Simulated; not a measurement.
# Pd3Au (element-swapped structure): how the settings move a relaxation

Aim: see which settings change the result for Pd3Au (element-swapped structure), by how much, and at what cost.

Computed with an electronic-structure code (reference: DFT r2SCAN, plane waves, PAW, scalar-relativistic, no spin polarisation, unless a step's input says otherwise).

1 further run of the same task is left out (it didn't finish).

### Step 1. The starting structure

Symmetry: Pm-3m, No. 221, cubic system. The conventional cell has a = 3.776 Å, b = 3.776 Å, c = 3.776 Å, α = 90.00°, β = 90.00°, γ = 90.00°. Au (site symmetry m-3m) is surrounded by 12 Pd at 2.67 Å. Pd (site symmetry 4/mmm) is surrounded by 4 Au at 2.67 Å and 8 Pd at 2.67 Å.

As a file:

```cif
data_structure
_symmetry_space_group_name_H-M 'P 1'
_symmetry_Int_Tables_number 1
_cell_length_a 3.7759
_cell_length_b 3.7759
_cell_length_c 3.7759
_cell_angle_alpha 90.000
_cell_angle_beta 90.000
_cell_angle_gamma 90.000
_cell_volume 53.84
loop_
_atom_site_label
_atom_site_type_symbol
_atom_site_fract_x
_atom_site_fract_y
_atom_site_fract_z
_atom_site_occupancy
Au1 Au 0.00000 0.00000 0.00000 1
Pd1 Pd 0.00000 0.50000 0.50000 1
Pd2 Pd 0.50000 0.00000 0.50000 1
Pd3 Pd 0.50000 0.50000 0.00000 1
```

### Step 2. Reference

Input file input.yaml:

```yaml
crystal:
  lattice:
    - [3.775918, 0.0, 0.0]
    - [0.0, 3.775918, 0.0]
    - [0.0, 0.0, 3.775918]
  atoms:
    - { symbol: Au, position: [0.0, 0.0, 0.0] }
    - { symbol: Pd, position: [0.0, 0.5, 0.5] }
    - { symbol: Pd, position: [0.5, 0.0, 0.5] }
    - { symbol: Pd, position: [0.5, 0.5, 0.0] }
  symmetry: { tolerance: 0.0003 }
kpoints:
  mp_grid: { grid: [5, 5, 5], shift: [0, 0, 0] }
magnetization:
  spin_polarized: false
scf:
  occupations: { method: gaussian, width: 0.144 }
hamiltonian:
  pseudopotentials: { kind: paw }
  xc: r2scan
basis:
  ecutwfc: 500
output:
  forces: true
  stress: true
  eigenvalues: true
relax:
  max_steps: 40
  cell: {}
```

Command:

```
dft run input.yaml --threads 1 --pin off --max-ram 2560MiB --backend cpu --events-out ev --progress --plain --runs-dir out
```

Log, cut to the lines that bear on the results:

```text
Warning: RAYON_NUM_THREADS=1 ignored (pool sized by the plan → 1); use --threads N
[...]
Pseudopotentials: kind: paw
Pseudopotential: Au, paw, valence charge 19, recommended cutoff 500 eV (meta_gga), Au.paw
Pseudopotential: Pd, paw, valence charge 18, recommended cutoff 500 eV (meta_gga), Pd.paw
Functional definition: r2SCAN
[...]
Crystal: 4 atoms, lattice volume = 53.835 Å³
Basis set: ecut = 500 eV, 1357 PW (Γ), exchange–correlation on 120×120×120 points (64 copies of the dense FFT grid, shifted against one another)
Bands: 44, of which v1, the nominal top of the filled ones, is band 37 counted from 1 (36 counted from 0)
Symmetry: 48 space group operations
Space group: Pm-3m (ITA 221), of the structure as read, at distance tolerance 1.1e-3 Å
k-points: 10 of 125
[...]
SCF iter   1: F=—  HF=-34120.164524 eV  |F-HF|=—  |Δ(HF+E_count)|=         —  Δρ=2.06e-2  dr2=1.60e-1  dr2_τ=3.82e-2  ethr=1.77e-3  ⟨swp⟩=6.1  Hψ=1653  notcnv=0  defer=2
[...]
relax step   1: F+E_penalty+E_count = -34120.15450926 eV  Δ(F+E_penalty+E_count) = +0.000e0 eV  max|allowed force component| = 4.589e-29 eV/Å  Δτ_max = 0.0000 Å  P = +38.057 GPa  Ω = 53.835 Å³  (8 SCF iters, dr2 threshold 1.00e-7 eV, accepted)
[...]
SCF converged after 5 iterations
Free energy (F): -34121.001461 eV
[...]
E sigma→0 (E₀):  -34120.980745 eV
Entropy (-TS):   -0.041431 eV (-10.358 meV/atom)
Fermi energy:    19.278852 eV
[...]
--- Forces (eV/Å), atoms counted from 1 ---
  atom   1  Au    -0.00000000     0.00000000    -0.00000000
  atom   2  Pd     0.00000000     0.00000000    -0.00000000
  atom   3  Pd     0.00000000    -0.00000000    -0.00000000
  atom   4  Pd    -0.00000000    -0.00000000     0.00000000
[...]
--- Stress (GPa, compression-positive) ---
        0.000311      -0.000000       0.000000
       -0.000000       0.000311      -0.000000
        0.000000       0.000000       0.000311
  P = ⅓ Tr σ = 0.0003 GPa (0.003 kbar)
--- Band table (eV; the first three rows and the last of 10) ---
[...]
--- Relaxed structure (4 steps of the walk, 4 accepted, 2 SCFs on fresh bases) ---
  F+E_penalty+E_count = -34121.00146092 eV   max|allowed force component| = 2.130e-29 eV/Å   (the final SCF, on the basis selected at the relaxed cell)
  cell:  # Å, volume = 62.1597 Å³
    - [3.961287050899936, -1.1395085504291144e-33, -1.6691392851356043e-33]
    - [-1.1395085504291144e-33, 3.961287050899936, 2.8888949165808538e-34]
    - [-1.6370404527291505e-33, 2.8888949165808538e-34, 3.961287050899936]
  atoms:
    - { symbol: Au, position: [7.650841243324995e-35, -3.453504727874395e-36, 4.6510136047567204e-48] }
    - { symbol: Pd, position: [-6.487334504335777e-47, 0.5, 0.5] }
    - { symbol: Pd, position: [0.5, 7.969626294206652e-37, 0.5] }
    - { symbol: Pd, position: [0.5, 0.5, 2.1252336786914793e-36] }
```

Wall time 25 s (1 thread of Arm Neoverse V1, shared host); peak memory 0.44 GiB.

### Step 3. Variant: occupations.width 0.005, n_extra_bands 4, hubbard.sites [{species: Pd, l: d, u_eff: 5.0}], hubbard.double_counting fll

Edit input.yaml of step 2 so:

```diff
@@ -16,3 +16,4 @@
 scf:
-  occupations: { method: gaussian, width: 0.144 }
+  occupations: { method: gaussian, width: 0.005 }
+  n_extra_bands: 4
 hamiltonian:
@@ -20,2 +21,3 @@
   xc: r2scan
+  hubbard: { sites: [{ species: Pd, l: d, u_eff: 5.0 }], double_counting: fll }
 basis:
```

Command:

```
dft run input.yaml --threads 1 --pin off --max-ram 2560MiB --backend cpu --events-out ev --progress --plain --runs-dir out
```

Log, cut to the lines that bear on the results:

```text
Warning: RAYON_NUM_THREADS=1 ignored (pool sized by the plan → 1); use --threads N
Au: projections on atomic orbitals take those of the free atom [Kr 4d10 4f14] 5s2 5p6 5d10 6s1, of charge +0.00 (hamiltonian.pseudopotentials.projection_atoms); the dataset's partial waves leave at most 9.9e-5 of an orbital's norm unspanned inside its sphere
Pd: projections on atomic orbitals take those of the free atom [Ar 3d10] 4s2 4p6 4d10, of charge +0.00 (hamiltonian.pseudopotentials.projection_atoms); the dataset's partial waves leave at most 1.0e-5 of an orbital's norm unspanned inside its sphere
scf.n_extra_bands = 4 over 37 filled bands (N_el = 73.0): the run solves 41 bands
[...]
[... 4 set-up lines as earlier in the session ...]
[...]
        0.000000       0.000528      -0.000000
        0.000000      -0.000000       0.000528
  P = ⅓ Tr σ = 0.0005 GPa (0.005 kbar)
--- Band table (eV; the first three rows and the last of 10) ---
[...]
Occupation matrices written to <dir>
--- Relaxed structure (5 steps of the walk, 5 accepted, 2 SCFs on fresh bases) ---
  F+E_penalty+E_count = -34117.96200425 eV   max|allowed force component| = 1.123e-28 eV/Å   (the final SCF, on the basis selected at the relaxed cell)
  cell:  # Å, volume = 62.6820 Å³
    - [3.972351664159179, -8.024708101613481e-36, -7.824090399073146e-34]
    - [-2.407412430484045e-35, 3.972351664159179, 0.0]
    - [-7.663596237040876e-34, 0.0, 3.972351664159178]
  atoms:
    - { symbol: Au, position: [5.100560828882906e-35, -1.7267523639433588e-36, -2.1252336787007404e-36] }
    - { symbol: Pd, position: [-5.950654300363284e-35, 0.49999999999999994, 0.49999999999999994] }
    - { symbol: Pd, position: [0.49999999999999994, 3.055023413143772e-36, 0.49999999999999994] }
    - { symbol: Pd, position: [0.49999999999999994, 0.49999999999999994, -4.276423536147513e-49] }
```

It took 32 s on 1 thread of Arm Neoverse V1, shared host; peak memory 0.46 GiB.

Changing the smearing, band count and Hubbard U moves the energy by +754.7 meV/atom (σ→0 values), and the final volume goes from 62.16 to 62.68 Å³. The U term adds an energy of its own, so the shift says nothing about which run is better.

### Step 4. Variant: symmetry.detect false, n_extra_bands 16, tolerance left out

Edit input.yaml of step 2 so:

```diff
@@ -10,3 +10,3 @@
     - { symbol: Pd, position: [0.5, 0.5, 0.0] }
-  symmetry: { tolerance: 0.0003 }
+  symmetry: { detect: false }
 kpoints:
@@ -17,2 +17,3 @@
   occupations: { method: gaussian, width: 0.144 }
+  n_extra_bands: 16
 hamiltonian:
```

Command:

```
dft run input.yaml --threads 1 --pin off --max-ram 2560MiB --backend cpu --events-out ev --progress --plain --runs-dir out
```

Log, cut to the lines that bear on the results:

```text
Warning: RAYON_NUM_THREADS=1 ignored (pool sized by the plan → 1); use --threads N
scf.n_extra_bands = 16 over 37 filled bands (N_el = 73.0): the run solves 53 bands
the start keeps a symmetry that the run doesn't impose, so 4 atoms are moved at random by 1.00e-2 Å, to let the relaxation leave a saddle point. relax.escape_saddle: false keeps them in place
[...]
[... 4 set-up lines as earlier in the session ...]
[...]
Crystal: 4 atoms, lattice volume = 53.835 Å³
Basis set: ecut = 500 eV, 1357 PW (Γ), exchange–correlation on 120×120×120 points (64 copies of the dense FFT grid, shifted against one another)
Bands: 53, of which v1, the nominal top of the filled ones, is band 37 counted from 1 (36 counted from 0)
Symmetry: 1 space group operations
k-points: 63 of 125 (time reversal used)
[...]
WARN: the relaxation ended near the 48 symmetry operations of its rattled start. A stable structure does so, and so can a saddle point along a move or strain that wasn't checked. `relax.random_displacement` or `relax.escape_saddle: true` tries the moves, and a distorted `crystal.lattice` a strain
[...]
  atom   3  Pd     0.00000243     0.00006066    -0.00002200
  atom   4  Pd    -0.00000033    -0.00004602     0.00003780
[...]
--- Stress (GPa, compression-positive) ---
        0.000631      -0.000026       0.000062
       -0.000026       0.000668      -0.001074
        0.000062      -0.001074       0.000548
  P = ⅓ Tr σ = 0.0006 GPa (0.006 kbar)
--- Band table (eV; the first three rows and the last of 63) ---
[...]
--- Relaxed structure (4 steps of the walk, 4 accepted, 2 SCFs on fresh bases) ---
  F+E_penalty+E_count = -34121.00146104 eV   max|allowed force component| = 6.270e-5 eV/Å   (the final SCF, on the basis selected at the relaxed cell)
  cell:  # Å, volume = 62.1596 Å³
    - [3.9612837215766947, 7.147291604633427e-7, -1.730897297734794e-6]
    - [7.147291604633427e-7, 3.961281568293367, 3.002532030586878e-5]
    - [-1.730897297734794e-6, 3.002532030586878e-5, 3.9612892323916395]
  atoms:
    - { symbol: Au, position: [-2.1006031017595683e-5, 0.0009234565610540997, 0.0008774147005427898] }
    - { symbol: Pd, position: [-2.1733874694458804e-5, 0.5009240060997286, 0.5008773097030361] }
    - { symbol: Pd, position: [0.49997860313121556, 0.0009218417596437136, 0.5008772991929022] }
    - { symbol: Pd, position: [0.49997868355815456, 0.5009239752551863, 0.000875896023085626] }
```

Wall time 4.7 min (1 thread of Arm Neoverse V1, shared host); peak memory 0.53 GiB.

The changed use of symmetry and band count doesn't alter the result here (within 0.5 meV/atom). Cost: 4.7 min against 25 s.

### Step 5. Changing settings: occupations.method tetrahedron, width left out

Edit input.yaml of step 2 so:

```diff
@@ -16,3 +16,3 @@
 scf:
-  occupations: { method: gaussian, width: 0.144 }
+  occupations: { method: tetrahedron }
 hamiltonian:
```

Command:

```
dft run input.yaml --threads 1 --pin off --max-ram 2560MiB --backend cpu --events-out ev --progress --plain --runs-dir out
```

Log, cut to the lines that bear on the results:

```text
Warning: relax: with tetrahedron occupations the Hellmann–Feynman forces and the energy need not agree along the walk (scf.occupations.method in the input reference, under Limitations); prefer a smearing scheme for the relaxation and re-run the relaxed geometry with tetrahedron [...]
Warning: output.forces, output.stress, relax.cell or npt_langevin: where a Kohn–Sham band that disperses or a degenerate level is filled in part under the method tetrahedron, the forces or the stress that this run publishes need not agree with its energy (scf.occupations.method in the [...]
Warning: RAYON_NUM_THREADS=1 ignored (pool sized by the plan → 1); use --threads N
band count auto-derived: 45 (N_el = 73.0; filled up to band 37; 44 by the electrons, moments and atoms)
[...]
[... 4 set-up lines as earlier in the session ...]
[...]
Crystal: 4 atoms, lattice volume = 53.835 Å³
[...]
Fermi energy:    19.304241 eV
[...]
--- Forces (eV/Å), atoms counted from 1 ---
  atom   1  Au    -0.00000000    -0.00000000    -0.00000000
  atom   2  Pd    -0.00000000     0.00000000    -0.00000000
  atom   3  Pd     0.00000000     0.00000000    -0.00000000
  atom   4  Pd     0.00000000    -0.00000000    -0.00000000
[...]
--- Stress (GPa, compression-positive) ---
        0.037092      -0.000000       0.000000
       -0.000000       0.037092       0.000000
        0.000000       0.000000       0.037092
  P = ⅓ Tr σ = 0.0371 GPa (0.371 kbar)
--- Band table (eV; the first three rows and the last of 10) ---
[...]
--- Relaxed structure (3 steps of the walk, 3 accepted, 2 SCFs on fresh bases) ---
  F+E_penalty+E_count = -34120.98070076 eV   max|allowed force component| = 2.261e-29 eV/Å   (the final SCF, on the basis selected at the relaxed cell)
  cell:  # Å, volume = 62.1323 Å³
    - [3.960704695887271, -1.0251564599811223e-33, 9.62964972193618e-34]
    - [-1.0251564599811223e-33, 3.960704695887271, 6.419766481290786e-35]
    - [9.62964972193618e-34, 6.419766481290786e-35, 3.960704695887271]
  atoms:
    - { symbol: Au, position: [-3.187850518034892e-36, -3.055023413129123e-36, -1.0626168393503396e-36] }
    - { symbol: Pd, position: [1.0626168393360322e-36, 0.5, 0.5] }
    - { symbol: Pd, position: [0.5, -3.586331832801469e-36, 0.5] }
    - { symbol: Pd, position: [0.5, 0.5, -3.187850518052614e-36] }
```

It took 22 s on 1 thread of Arm Neoverse V1, shared host; peak memory 0.44 GiB.

Changing the smearing hardly moves the energy: 0.0 meV/atom.

### Step 6. Comparison

```tsv
run	ending	energy change	pressure (GPa)	gap (eV)	force (eV/Å)	cycles	time
reference	converged	0	0.0	0.00	0.00	-	25 s
1: occupations.width 0.005, n_extra_bands 4, hubbard.sites [{species: Pd, l: d, u_eff: 5.0}], hubbard.double_counting fll	converged	+754.7 meV/atom (σ→0) (U changed: no physical gain or loss)	0.0	0.00	0.00	-	32 s
2: symmetry.detect false, n_extra_bands 16, tolerance left out	converged	0.0 meV/atom	0.0	0.00	0.00	-	4.7 min
3: occupations.method tetrahedron, width left out	converged	0.0 meV/atom (σ→0)	0.0	0.00	0.00	40	22 s
```

What this shows: Of the converged runs whose energies compare with the reference's, none moves it noticeably. A changed U is a change of model: its shifts are not errors of convergence. Of the variants the dearest is «symmetry.detect false, n_extra_bands 16, tolerance left out» (4.7 min), the cheapest «occupations.method tetrahedron, width left out» (22 s), on a shared host.

The reference is no final answer either: it is run without spin, though an odd electron count or open d shells could carry moments; its mesh is coarse for a cell with so small a gap or none.
